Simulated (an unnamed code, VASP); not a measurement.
**BAsH (armchair BAs ribbon N=4 H edges) in two plane-wave programs**

One calculation is typed for both programs; each brings its own data sets. How far apart do they land? The cell is taken from a series of runs on this material, whose earlier steps may have relaxed, scaled, displaced or heated it; both programs get it as it stands.

Program: the unnamed code. Level of theory: plane waves, with VASP 6.6.1 beside it; PBE, LDA and PBEsol. Results are calculated unless marked as measured.

## Step 1: Set-up

The cell holds 12 atoms: 4 B, 4 As and 4 H. Its edges and angles: a = 14.690 Å, b = 7.000 Å, c = 5.890 Å, α = 90.0°, β = 90.0°, γ = 90.0°. Vacuum lies along a and b. The structure's axis is c.

As a file:

```xyz
12
Lattice="14.6900 0.0000 0.0000 0.0000 7.0000 0.0000 0.0000 0.0000 5.8904" Properties=species:S:1:pos:R:3
B     4.7967    3.5000    0.0124
B     8.1773    3.5000    0.0276
B     6.5130    3.5000    2.9728
B     9.8936    3.5000    2.9576
As    4.8830    3.5000    1.9170
As    8.1989    3.5000    1.9906
As    6.4914    3.5000    4.9358
As    9.8073    3.5000    4.8622
H    10.9420    3.5000    2.3874
H     3.5867    3.5000    2.6760
H     3.7483    3.5000    5.3326
H    11.1036    3.5000    5.6212
```

## Step 2: VASP: single point, PBE

A single point takes one fixed geometry, so differences don't come from the geometry; what else differs is listed under the comparison.

Lines of VASP's logs that name or quote its potential files are left out.

Contents of INCAR:

```
SYSTEM = BAsH
PREC = Accurate
ENCUT = 420
EDIFF = 1E-06
NELM = 120
ISMEAR = -1
SIGMA = 0.05
LREAL = .FALSE.
ALGO = Normal
GGA = PE
NBANDS = 30
LORBIT = 11
LWAVE = .FALSE.
LCHARG = .FALSE.
ISIF = 2
LASPH = .TRUE.
GGA_COMPAT = .FALSE.
EFERMI = MIDGAP
KPAR = 2
```

Contents of POSCAR:

```
BAsH
1.0
   14.6900000000      0.0000000000      0.0000000000
    0.0000000000      7.0000000000      0.0000000000
    0.0000000000      0.0000000000      5.8904156532
B As H
4 4 4
Direct
    0.3265265410      0.5000000000      0.0021032560
    0.5566571620      0.5000000000      0.0046796600
    0.4433636400      0.5000000000      0.5046796600
    0.6734942610      0.5000000000      0.5021032560
    0.3324049480      0.5000000000      0.3254416990
    0.5581302405      0.5000000000      0.3379386180
    0.4418905615      0.5000000000      0.8379386180
    0.6676158540      0.5000000000      0.8254416990
    0.7448581550      0.5000000000      0.4053093900
    0.2441565620      0.5000000000      0.4542892810
    0.2551626470      0.5000000000      0.9053093900
    0.7558642400      0.5000000000      0.9542892810
```

Contents of KPOINTS:

```
Automatic mesh
0
Gamma
1 1 14
0 0 0
```

The projector-augmented-wave data sets are B, As and H (PBE family, release 64).

Started as:

```sh
mpirun -np 2 vasp_std
```

Numbers of over 12 decimals in the logs are rounded to 6 here.

What it wrote:

```text
[banner, memory and clock lines left out]
running    2 mpi-ranks, on    1 nodes
 distrk:  each k-point on    1 cores,    2 groups
 distr:  one band on    1 cores,    1 groups

 POSCAR found type information on POSCAR B AsH
 POSCAR found :  3 types and      12 ions
 LDA part: xc-table for (Slater+PW92), standard interpolation
 POSCAR, INCAR and KPOINTS ok, starting setup
 FFT: planning ... GRIDC
 FFT: planning ... GRID_SOFT
 FFT: planning ... GRID
 WAVECAR not read
 entering main loop
       N       E                     dE             d eps       ncg     rms          rms(c)
DAV:   1     0.192432125775E+03    0.19243E+03   -0.99257E+03   480   0.707E+02
DAV:   2    -0.295025453866E+02   -0.22193E+03   -0.21220E+03   712   0.153E+02
DAV:   3    -0.589058065255E+02   -0.29403E+02   -0.29223E+02   600   0.621E+01
DAV:   4    -0.596859370456E+02   -0.78013E+00   -0.77817E+00   682   0.115E+01
DAV:   5    -0.596980925252E+02   -0.12155E-01   -0.12149E-01   650   0.124E+00    0.116E+01
DAV:   6    -0.560074617111E+02    0.36906E+01   -0.11718E+01   608   0.111E+01    0.611E+00
DAV:   7    -0.554407819008E+02    0.56668E+00   -0.14634E+00   658   0.502E+00    0.266E+00
DAV:   8    -0.552415698491E+02    0.19921E+00   -0.35611E-01   642   0.207E+00    0.543E-01
DAV:   9    -0.552267082574E+02    0.14862E-01   -0.23843E-02   644   0.564E-01    0.283E-01
DAV:  10    -0.552215297606E+02    0.51785E-02   -0.83308E-03   600   0.382E-01    0.101E-01
DAV:  11    -0.552219348562E+02   -0.40510E-03   -0.16966E-03   606   0.171E-01    0.792E-02
DAV:  12    -0.552240772774E+02   -0.21424E-02   -0.18736E-03   500   0.165E-01    0.328E-02
DAV:  13    -0.552244080541E+02   -0.33078E-03   -0.14100E-04   590   0.571E-02    0.293E-02
DAV:  14    -0.552260404807E+02   -0.16324E-02   -0.12706E-04   588   0.519E-02    0.113E-02
DAV:  15    -0.552270315273E+02   -0.99105E-03   -0.72620E-05   594   0.374E-02    0.110E-02
DAV:  16    -0.552274449080E+02   -0.41338E-03   -0.43211E-05   566   0.246E-02    0.452E-03
DAV:  17    -0.552275360939E+02   -0.91186E-04   -0.12797E-05   580   0.131E-02    0.355E-03
DAV:  18    -0.552275531747E+02   -0.17081E-04   -0.16808E-06   548   0.493E-03    0.141E-03
DAV:  19    -0.552275573584E+02   -0.41837E-05   -0.46883E-07   460   0.268E-03    0.470E-04
DAV:  20    -0.552275614519E+02   -0.40935E-05   -0.43242E-07   402   0.204E-03    0.197E-04
DAV:  21    -0.552275620414E+02   -0.58954E-06   -0.61300E-08   478   0.768E-04
   1 F= -.55227562E+02 E0= -.55227562E+02  d E =-.436746E-07
```

From OUTCAR (step 2):

```text
ion  position               nearest neighbor table
   1  0.327  0.500  0.002-  11 1.19   5 1.91   7 1.95
   2  0.557  0.500  0.005-   8 1.94   7 1.95   6 1.96
   3  0.443  0.500  0.505-   5 1.94   6 1.95   7 1.96
   4  0.673  0.500  0.502-   9 1.19   8 1.91   6 1.95
   5  0.332  0.500  0.325-  10 1.50   1 1.91   3 1.94
   6  0.558  0.500  0.338-   3 1.95   4 1.95   2 1.96
   7  0.442  0.500  0.838-   2 1.95   1 1.95   3 1.96
   8  0.668  0.500  0.825-  12 1.50   4 1.91   2 1.94
   9  0.745  0.500  0.405-   4 1.19
  10  0.244  0.500  0.454-   5 1.50
  11  0.255  0.500  0.905-   1 1.19
  12  0.756  0.500  0.954-   8 1.50

  LATTYP: Found a simple orthorhombic cell.
 ALAT       =     5.8904156532
 B/A-ratio  =     1.1883711460
 C/A-ratio  =     2.4938817335

 Subroutine GETGRP returns: Found  4 space group operations
 (whereof  2 operations were pure point group operations)

The static configuration has the point symmetry C_1h.
 The point group associated with its full space group is C_2v.

 Found      8 irreducible k-points:

   k-points           NKPTS =      8   k-points in BZ     NKDIM =      8   number of bands    NBANDS=     30

   dimension x,y,z NGX =    98 NGY =   48 NGZ =   40
   dimension x,y,z NGXF=   196 NGYF=   96 NGZF=   80

   ENCUT  =  420.0 eV  30.87 Ry    5.56 a.u.  24.55 11.70  9.84*2*pi/ulx,y,z

   NELECT =      36.0000    total number of electrons

 k-points in reciprocal lattice and weights: Automatic mesh
   0.00000000  0.00000000  0.00000000       0.071
   0.00000000  0.00000000  0.07142857       0.143
   0.00000000  0.00000000  0.14285714       0.143
   0.00000000  0.00000000  0.21428571       0.143
   0.00000000  0.00000000  0.28571429       0.143
   0.00000000  0.00000000  0.35714286       0.143
   0.00000000  0.00000000  0.42857143       0.143
   0.00000000  0.00000000  0.50000000       0.071

 average (electrostatic) potential at core
       1 -35.2724       2 -35.7111       3 -35.7111       4 -35.2724       5 -57.1859
       6 -57.0682       7 -57.0682       8 -57.1859       9 -39.1387      10 -40.7301
      11 -39.1387      12 -40.7301

 E-fermi :  -2.1718

 k-point     1 :       0.0000    0.0000    0.0000
  band No.  band energies     occupation
    ...
     14      -5.1145      2.00000
     15      -4.9068      2.00000
     16      -4.6992      2.00000
     17      -3.1173      2.00000
     18      -2.9940      2.00000
     19      -1.3754      0.00000
     20      -1.2544      0.00000
     21       0.6196      0.00000
     22       0.7399      0.00000
     23       0.9484      0.00000
    ...

 k-point     2 :       0.0000    0.0000    0.0714
  band No.  band energies     occupation
    ...
     14      -5.1374      2.00000
     15      -4.9451      2.00000
     16      -4.6842      2.00000
     17      -3.2289      2.00000
     18      -3.0252      2.00000
     19      -1.2466      0.00000
     20      -1.2358      0.00000
     21       0.6281      0.00000
     22       0.7283      0.00000
     23       0.9164      0.00000
    ...

 k-point     3 :       0.0000    0.0000    0.1429
  band No.  band energies     occupation
    ...
     14      -5.2015      2.00000
     15      -5.0662      2.00000
     16      -4.6395      2.00000
     17      -3.4940      2.00000
     18      -3.1144      2.00000
     19      -1.1805      0.00000
     20      -0.9313      0.00000
     21       0.6463      0.00000
     22       0.6708      0.00000
     23       0.7836      0.00000
    ...

  Total        0.6737652      0.9329571      0.6715226      0.0000000      0.0000000      0.0000000
  in kB        1.7821873      2.4677802      1.7762556      0.0000000      0.0000000      0.0000000
  external PRESSURE =       2.0087410 kB  Pullay stress =       0.0000000 kB

  energy-cutoff  :      420.00
  volume of cell :      605.71
      direct lattice vectors                 reciprocal lattice vectors
    14.690000000  0.000000000  0.000000000     0.068073519  0.000000000  0.000000000
     0.000000000  7.000000000  0.000000000     0.000000000  0.142857143  0.000000000
     0.000000000  0.000000000  5.890415653     0.000000000  0.000000000  0.169767307

 POSITION                                       TOTAL-FORCE (eV/Angst)
 -----------------------------------------------------------------------------------
      4.79667      3.50000      0.01239        -0.059795      0.000000     -0.040951
      8.17729      3.50000      0.02757        -0.005342      0.000000      0.006996
      6.51301      3.50000      2.97277         0.005342      0.000000      0.006996
      9.89363      3.50000      2.95760         0.059795      0.000000     -0.040951
      4.88303      3.50000      1.91699         0.029959      0.000000     -0.013123
      8.19893      3.50000      1.99060         0.003859      0.000000      0.000826
      6.49137      3.50000      4.93581        -0.003859      0.000000      0.000826
      9.80728      3.50000      4.86219        -0.029959      0.000000     -0.013123
     10.94197      3.50000      2.38744         0.010931      0.000000     -0.006817
      3.58666      3.50000      2.67595        -0.085168      0.000000      0.053069
      3.74834      3.50000      5.33265        -0.010931      0.000000     -0.006817
     11.10365      3.50000      5.62116         0.085168      0.000000      0.053069
 -----------------------------------------------------------------------------------
    total drift:                                0.000000     -0.000000     -0.001230

  FREE ENERGIE OF THE ION-ELECTRON SYSTEM (eV)
  ---------------------------------------------------
  free  energy   TOTEN  =       -55.2275620414 eV

  energy  without entropy=      -55.2275619978  energy(sigma->0) =      -55.22756202

 total charge
# of ion       s       p       d       tot
------------------------------------------
    1        0.703   1.188   0.000   1.891
    2        0.680   1.155   0.000   1.836
    3        0.680   1.155   0.000   1.836
    4        0.703   1.188   0.000   1.891
    5        1.162   1.730   0.069   2.961
    6        1.165   1.715   0.069   2.948
    7        1.165   1.715   0.069   2.948
    8        1.162   1.730   0.069   2.961
    9        0.608   0.022   0.000   0.629
   10        0.535   0.018   0.000   0.553
   11        0.608   0.022   0.000   0.629
   12        0.535   0.018   0.000   0.553
--------------------------------------------------
tot          9.706  11.656   0.275  21.637

[... 3 further parts left out ...]
```

## Step 3: unnamed code: single point, PBE

The unnamed code runs on its default PAW (the set named soft_2) files.

The same cell, functional, mesh and smearing now go to the unnamed code, which takes its cutoff from its data sets.

Contents of input.yaml:

```yaml
crystal:
  lattice:
    - [14.69, 0.0, 0.0]
    - [0.0, 7.0, 0.0]
    - [0.0, 0.0, 5.8904156532]
  atoms:
    - { symbol: B, position: [0.326526541, 0.5, 0.002103256] }
    - { symbol: B, position: [0.556657162, 0.5, 0.00467966] }
    - { symbol: As, position: [0.332404948, 0.5, 0.325441699] }
    - { symbol: As, position: [0.558130241, 0.5, 0.337938618] }
    - { symbol: H, position: [0.744858155, 0.5, 0.40530939] }
    - { symbol: H, position: [0.244156562, 0.5, 0.454289281] }
    - { symbol: B, position: [0.44336364, 0.5, 0.50467966] }
    - { symbol: B, position: [0.673494261, 0.5, 0.502103256] }
    - { symbol: As, position: [0.441890562, 0.5, 0.837938618] }
    - { symbol: As, position: [0.667615854, 0.5, 0.825441699] }
    - { symbol: H, position: [0.255162647, 0.5, 0.90530939] }
    - { symbol: H, position: [0.75586424, 0.5, 0.954289281] }
kpoints:
  mp_grid: { grid: [1, 1, 14] }
  band_path: { path: ["Γ", Z], npoints: 50 }
scf:
  occupations: { method: fermi_dirac, width: 0.05 }
hamiltonian:
  xc: pbe
output:
  transmission:
    e_range: [-2, 2]
    de: 0.035
    kmesh: [1, 1]
    reduced_basis: true
    leads: [[0, 0]]
  dos: { e_range: [-5, 4] }
  write_potential: true
  write_density: true
  volumetric_format: npy
  elf: true
```

Started as:

```sh
dft run input.yaml --threads 8 --pin off --max-ram 16384MiB --backend cpu --events-out ev --progress --plain --runs-dir out
```

What it wrote:

```text
Engine: dft, x86_64-unknown-linux-gnu
Pseudopotentials: kind: paw
Pseudopotential: B, paw, valence charge 3, recommended cutoff 420 eV (normal), B.paw
Pseudopotential: As, paw, valence charge 15, recommended cutoff 420 eV (normal), As.paw
Pseudopotential: H, paw, valence charge 1, recommended cutoff 420 eV (normal), H.paw
Functional definition: PBE
  parameter kappa = 0.804
  parameter beta = 0.066725
  exchange = pbe_x(kappa = kappa, mu = beta*pi^2/3)
  correlation = pbe_c(beta = beta)
Crystal: 12 atoms, lattice volume = 605.711 Å³
Basis set: ecut = 420 eV, 11829 PW (Γ)
Bands: 50, of which v1, the nominal top of the filled ones, is band 38 counted from 1 (37 counted from 0)
Symmetry: 4 space group operations
Space group: Pmc21 (ITA 26), of the structure as read, at distance tolerance 8.5e-5 Å
k-points: 8 of 14 (time reversal used)
Non-local potential: B, projectors of the file, l = 0: 2, l = 1: 2, l = 2: 1
Non-local potential: As, projectors of the file, l = 0: 2, l = 1: 2, l = 2: 3, l = 3: 1
Non-local potential: H, projectors of the file, l = 0: 2, l = 1: 1
PAW form: soft (Blöchl's): semilocal exchange-correlation on the pseudo side does not see the compensation charge
PAW one-centre angular grid: B, 110 points (default); XC on 64 Gauss nodes
PAW one-centre angular grid: As, 590 points (default); XC on 64 Gauss nodes
PAW one-centre angular grid: H, 110 points (default); XC on 64 Gauss nodes
Initial density: superposition of atomic densities (neutral atoms: chi_scale 0, normalization atom), corrected by the library's trained network
Initial wavefunctions: pseudopotential atomic-orbital guess
Functional: x = pbe(κ = 0.804, μ = 0.219515), c = pbe(β = 0.066725)
SCF iter   1: F=—  HF=-20107.980861 eV  |F-HF|=—  |Δ(HF+E_count)|=         —  Δρ=1.55e-3  dr2=3.25e-2  ethr=1.77e-3  ⟨swp⟩=7.1  Hψ=1712  notcnv=0  defer=11
preconditioner: auto → Resta (q_TF=auto, 1.930 Å⁻¹)  ε∞=1.9  [insulator: Δε(μ)=1.599 eV  Ē_g=9.668 eV  σ=0.050 eV  W_gap=1.00  n_scr=70 (ndim 8)  ℏωp=9.1 eV  f_vac=0.653  D(μ)=0.00/eV (n_scr^D=0)  ε∞_Penn≈1.9  vacuum switching on, ρ_ref=6.8e-3 e/Å³]
SCF iter   2: F=—  HF=-20107.993299 eV  |F-HF|=—  |Δ(HF+E_count)|=   1.24e-2  Δρ=7.85e-4  dr2=5.54e-3  ethr=4.27e-5  ⟨swp⟩=3.0  Hψ=622  notcnv=0  defer=39
SCF iter   3: F=—  HF=-20107.997593 eV  |F-HF|=—  |Δ(HF+E_count)|=   4.29e-3  Δρ=3.48e-4  dr2=1.43e-3  ethr=7.29e-6  ⟨swp⟩=2.0  Hψ=520  notcnv=0  defer=39
SCF iter   4: F=—  HF=-20107.998861 eV  |F-HF|=—  |Δ(HF+E_count)|=   1.27e-3  Δρ=1.26e-4  dr2=2.56e-4  ethr=1.88e-6  ⟨swp⟩=2.2  Hψ=528  notcnv=0  defer=39
SCF iter   5: F=—  HF=-20107.998862 eV  |F-HF|=—  |Δ(HF+E_count)|=   6.93e-7  Δρ=3.98e-5  dr2=1.42e-5  ethr=3.37e-7  ⟨swp⟩=2.0  Hψ=506  notcnv=0  defer=39
SCF iter   6: F=—  HF=-20107.998784 eV  |F-HF|=—  |Δ(HF+E_count)|=   7.81e-5  Δρ=1.19e-5  dr2=8.65e-7  ethr=1.86e-8  ⟨swp⟩=2.0  Hψ=521  notcnv=0  defer=39
SCF iter   7: F=-20107.998788 eV  HF=-20107.998788 eV  |F-HF|=2.75e-7  |Δ(HF+E_count)|=   3.89e-6  Δρ=4.05e-6  dr2=9.23e-8  ethr=1.32e-10  ⟨swp⟩=11.6  Hψ=1904  notcnv=0
SCF 1 converged in 7 iterations: F = -20107.998788 eV  dr2 = 9.23e-8
  greatest PAW one-centre occupation: 0.999 electrons in one spin orbital (limit 2), on the As atom at site 9 (counted from 0), in its partial waves of l = 2
NSCF: frozen V_eff on 51 k-points
transmission: 8 of 48 steps passed
transmission: 16 of 48 steps passed
[...]
transmission: 48 of 48 steps passed
WARN: The output density's exchange-correlation potential varies sharply where the density is thin. Do not read a vacuum level from v_tot or v_xc, or from such a field of the output density. On a cell that repeats whose density bears no net charge and no dipole along the vacuum's axis use v_es (v_loc + v_h of the components); under efield.dipole_correction with no amplitude use v_es + v_field, which holds any externa [...]
Second SCF, for the conductance: iteration 1, dr2 9.209e-8 eV
Second SCF, for the conductance: iteration 2, dr2 2.124e-8 eV
Second SCF, for the conductance: iteration 3, dr2 5.798e-9 eV
transmission: 8 of 48 steps passed
transmission: 16 of 48 steps passed
[...]
transmission: 48 of 48 steps passed
SCF converged after 7 iterations
Free energy (F): -20107.998788 eV
Harris-Foulkes:  -20107.998788 eV  (|F-HF|=2.75e-7)
Internal energy: -20107.998788 eV  (E = F + TS)
E sigma→0 (E₀):  -20107.998788 eV
Entropy (-TS):   -0.000000 eV (-0.000 meV/atom)
Fermi energy:    -1.256207 eV
--- Per-component energies (eV) ---
  E_band       = -1760.976018
  E_kinetic    = 650.130453
  E_local      = -22663.284441  (includes V_loc(G=0)·N_el)
  E_nonlocal   = -2623.512375
  E_hartree    = 11237.472234
  E_xc         = -473.270508
  E_vxc        = -505.119006  (∫ρ·V_xc dr)
  E_paw        = -7662.936578  (= ΣΔE_a)
  E_vpaw       = 905.876229  (= ΣTr[D̂ρ^β])
  E_aug_tail   = -0.004952  (compensation charges beyond the density's cutoff)
  E_ewald      = 1427.407379
  E_smearing   = -0.000000  (= −TS)
  E_closure    = 0.000000  (closes the sum)
  Σ components = -20107.998788   (vs F -20107.998788, Δ=0.00e0)
--- Band table (eV; the first three rows and the last of 8) ---
  k-point 0: bands = [... 34 lower, -3.9980, -3.7834, -2.2035, -2.0806, -0.4575, -0.3373, 1.5353, 1.6524, ... 8 higher]
  k-point 1: bands = [... 34 lower, -4.0363, -3.7683, -2.3147, -2.1118, -0.3291, -0.3187, 1.5438, 1.6400, ... 8 higher]
  k-point 2: bands = [... 34 lower, -4.1574, -3.7237, -2.5791, -2.2008, -0.2634, -0.0143, 1.5617, 1.5820, ... 8 higher]
  k-point 7: bands = [... 34 lower, -4.1605, -4.1605, -3.0623, -3.0623, 0.5001, 0.5001, 1.2864, 1.2864, ... 8 higher]
--- Transmission ---
  basis      : 903 plane waves across, 8 finite elements along
  points     : 1, standing for a mesh of 1 x 1
  filling    : by a second SCF (3 iterations) under fermi_dirac of width 0.025852 eV on a mesh of 1 x 1 x 28, whose Fermi level is -1.259901 eV
  energies   : 115 from -2.000000 to 1.990000 eV about the Fermi level, 0.035000 eV apart; the leads are filled to 0.000000 eV, and channels, transmission and decay are at -0.005000 eV
  crystal 0  : As4H4B4, at the sites [0, 0], period 5.8904 Å: whole cells are its period
    offset         : up to 0.0000 Å between an atom of the period and one for which it stands
    filled         : 0.2 meV over the level at which it is neutral
    channels       : 0.000000e0 a spin
    conductance    : 3.7897e0 S/m² at 300 K; may be off by some 0.4 % by where its bands' edges are placed, 0.3 % from the distance to neutral
    slowest decay  : 0.1386 /Å at (0.0000, 0.0000)
```

Run time: 2 min. Hardware: 8 threads of Intel Xeon Platinum 8488C (Sapphire Rapids), shared host; peak memory 2.4 GiB.

Reading the cycles: dr2 is the Hartree energy of the density residual (eV), the measure of convergence; HF is the Harris–Foulkes estimate of the energy, which meets the free energy F at convergence.

## Step 4: Side by side

Known differences besides the potentials themselves: the data sets hold 76 valence electrons in the unnamed code (on its default PAW (the set named soft_2) files) and 36 in VASP. Total energies have different zeros and are not compared.

Both answers:

```csv
quantity,unnamed code,VASP,difference
gap on the k mesh (eV),1.623,1.619,+0.005
```

A gap on the mesh is an upper bound, since the band edges may lie between its points.

(Continued in part 2 of 2.)

[Lines on the potential files, build, host, timing and source positions are cut from VASP's logs without a mark.]

[Logs are printed without paths, hosts, clocks, repeated set-up lines and the standing remarks that a program may print on its own settings, such as how far it seeks lower states.]

[Hosts, paths, dates, database ids (printed as entryN), source tags and the programs' standing remarks are cut or masked in the printed files.]

[VASP runs that did not converge can be left out without a line of their own.]
